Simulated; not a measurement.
**In2GaN3 and its competing phases**

Level of theory: DFT PBE, scalar-relativistic, plane waves, PAW. Settings: cutoff 420 eV, Γ-centred meshes spaced at most about 0.3 Å⁻¹, and about 0.25 Å⁻¹ or finer for metals (2π included), Gaussian smearing. No spin polarisation.

Energies over the elements count from the elements' standard structures at the same level (N₂ as a molecule), with no fitted energy shifts.

Temperature and zero-point effects are left out.

The competitors are the elements and 8 reference phases of this chemical system (from databases or known types: GaN, In3Ga, In3GaN4, InGa, InGa3N, InGa3N4, InGaN2, InN), relaxed at the same level; other known phases may be missing.

The candidate was reached from: In and Ga ordered on zinc blende sites.

Space group I-4m2 (No. 119). a = 3.439 Å, b = 3.439 Å, c = 14.749 Å, α = 90.00°, β = 90.00°, γ = 90.00°
```
atom  site  symmetry       x       y       z
  In    4e      2mm. 0.0000  0.0000  0.3393
  Ga    2a      -4m2  0.0000  0.0000  0.0000
   N    2d      -4m2  0.5000  0.0000  0.2500
   N    4f      2mm. 0.0000  0.5000  0.0708
```

Q: Is it stable, and against what?

A: Not stable. Its formation energy is -0.019 eV/atom. The lowest competing mixture at this composition is this:

```json
{"phase": "In", "space group": "-", "source": "element", "share of atoms": "0.3333", "ΔE_f (eV/atom)": "-0.0017"}
{"phase": "N₂ gas", "space group": "-", "source": "element", "share of atoms": "0.3333", "ΔE_f (eV/atom)": "0.000"}
{"phase": "GaN", "space group": "P6_3mc (No. 186)", "source": "Materials Project", "share of atoms": "0.3333", "ΔE_f (eV/atom)": "-0.443"}
```

The lowest database cell of In (-0.0017) lies slightly below the reference, hence the non-zero entry.

The mixture lies at -0.148 eV/atom, and the candidate lies 129 meV/atom above it (130 meV/atom from unrounded values). The candidate matches no cell in the subsets of the Crystallography Open Database and the Materials Project at hand. At finite temperature the entropy of the gas favours decomposition further.
